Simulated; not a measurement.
This LuF3 structure is the end of a relaxation. The cell was found from a structure generator's guess, not taken from experiment.

These are results of DFT PBE, scalar-relativistic, plane waves, PAW, not measurements. Cutoff 420 eV, Γ-centred mesh, Gaussian smearing, no spin polarisation.

```
CELL_PARAMETERS angstrom
4.28716 0.00000 0.00000
0.00000 3.92867 0.00000
-0.06886 0.00000 6.80728
ATOMIC_POSITIONS crystal
Lu 0.98636 0.25000 0.25137
Lu 0.01364 0.75000 0.74863
F 0.85794 0.75000 0.43230
F 0.93909 0.25000 0.90260
F 0.14206 0.25000 0.56770
F 0.06091 0.75000 0.09740
F 0.48953 0.25000 0.22119
F 0.51047 0.75000 0.77881
```

The zero of energy is the elements' standard structures at the same level (F₂ as a molecule); no fitted shifts are applied.

**Question.** Find its symmetry and describe it.

**Answer.** P2_1/m (No. 11). Conventional cell: a = 4.287 Å, b = 3.929 Å, c = 6.808 Å, β = 90.6°. Lu has 5 F at 2.14–2.25 Å and 3 F at 2.38–2.39 Å; F on its first site has 1 Lu at 2.25 Å, 2 Lu at 2.39 Å, 3 F at 2.45–2.48 Å and 3 F at 2.80–2.89 Å; F on its second site has 3 Lu at 2.25–2.38 Å and 3 F at 2.42–2.45 Å; F on its third site is surrounded by 2 Lu at 2.14–2.17 Å and 6 F at 2.80–2.92 Å.

**Question.** How far does it lie from the elements in energy?

**Answer.** −3.976 eV/atom. Whether it is stable depends on the other phases of the system, which aren't compared here.

**Question.** Is it a metal?

**Answer.** No, the gap on the 6×6×4 mesh is 6.82 eV.

The last run used a 6×6×4 mesh (in the run's order of axes) for its 8-atom cell and Gaussian smearing of 0.02 eV. Kohn–Sham gaps at this level usually fall short of measured ones. This cell was reached by moving the atoms of another relaxed cell at random and relaxing again, last within the group found; it had no such test of its own.

Wall-clock times with 8 atoms in the input, where recorded: PBE single point, 13 s; PBE cell relaxation, 82 s. They ran on one thread of Arm Neoverse V1. Launch command: `dft run input.yaml --threads 1 --pin off --max-ram 2560MiB --backend cpu --events-out ev --progress --plain --runs-dir out`. Each time covers all that its run computed. The hosts were shared, so the times are rough. The program was a development build.
